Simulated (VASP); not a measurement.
**From an unnamed-code input to VASP: AlAs (zincblende)**

Unnamed-code input

```yaml
crystal:
  lattice:
    - [0.0, 2.8389246377, 2.8389246377]
    - [2.8389246377, 0.0, 2.8389246377]
    - [2.8389246377, 2.8389246377, 0.0]
  atoms:
    - { symbol: Al, position: [0.0, 0.0, 0.0] }
    - { symbol: As, position: [0.25, 0.25, 0.25] }
kpoints:
  mp_grid: { grid: [4, 4, 4] }
hamiltonian:
  xc: pbe
scf:
  occupations: { method: fixed }
gw:
  n_empty_bands: 136
  ecut_chi: 120
  qp_bands: [v2, c2]
  qp_kpoints: band_edges
  screening: { model: contour_deformation }
```

Q: Translate this input to VASP.

A: 

INCAR, step 1 (ground state)

```
PREC = Accurate
LCHARG = .FALSE.
SIGMA = 0.01
GGA = PE
LASPH = .TRUE.
NELM = 120
ISMEAR = 0
LWAVE = .TRUE.
LREAL = .FALSE.
EDIFF = 1E-7
ENCUT = 400
```

INCAR, step 2 (empty bands)

```
ENCUT = 400
ISMEAR = 0
NELM = 1
LCHARG = .FALSE.
ALGO = Exact
GGA = PE
ISTART = 1
LOPTICS = .TRUE.
LREAL = .FALSE.
NBANDS = 140
EDIFF = 1E-7
SIGMA = 0.01
PREC = Accurate
LWAVE = .TRUE.
LASPH = .TRUE.
```

INCAR, step 3 (GW)

```
NELMGW = 1
ISMEAR = 0
LREAL = .FALSE.
ALGO = EVGW0
PRECFOCK = Fast
NELM = 120
LCHARG = .FALSE.
ISTART = 1
GGA = PE
ENCUTGWSOFT = 120
ENCUTGW = 120
EDIFF = 1E-7
SIGMA = 0.01
PREC = Accurate
LWAVE = .FALSE.
LASPH = .TRUE.
NOMEGA = 64
NBANDSGW = 12
ENCUT = 400
NBANDS = 140
```

KPOINTS

```
KPOINTS created by Atomic Simulation Environment
0
Gamma
4 4 4
0 0 0
```

POSCAR

```
Al As
 1.0000000000000000
    -0.0000000000000000    2.8389246377092618    2.8389246377092618
     2.8389246377092618    0.0000000000000000    2.8389246377092618
     2.8389246377092618    2.8389246377092618    0.0000000000000000
 Al  As
   1   1
Cartesian
  0.0000000000000000  0.0000000000000000  0.0000000000000000
  1.4194623188546309  1.4194623188546309  1.4194623188546309
```

VASP ran with the GW set of PAW datasets (8 valence electrons in the cell). Other inputs would serve too.

```csv
,unnamed code,VASP
PBE gap on the mesh,1.44 eV,1.43 eV
G₀W₀ gap on the mesh,2.04 eV,1.99 eV
```

Datasets and cutoffs are each program's own. VASP's cell holds 8 valence electrons and the unnamed code's 18. Both sum 136 empty bands with a screening cutoff of 120 eV, short of the basis and mesh limit, and the G₀W₀ gap is that of the linearised levels of the first step.
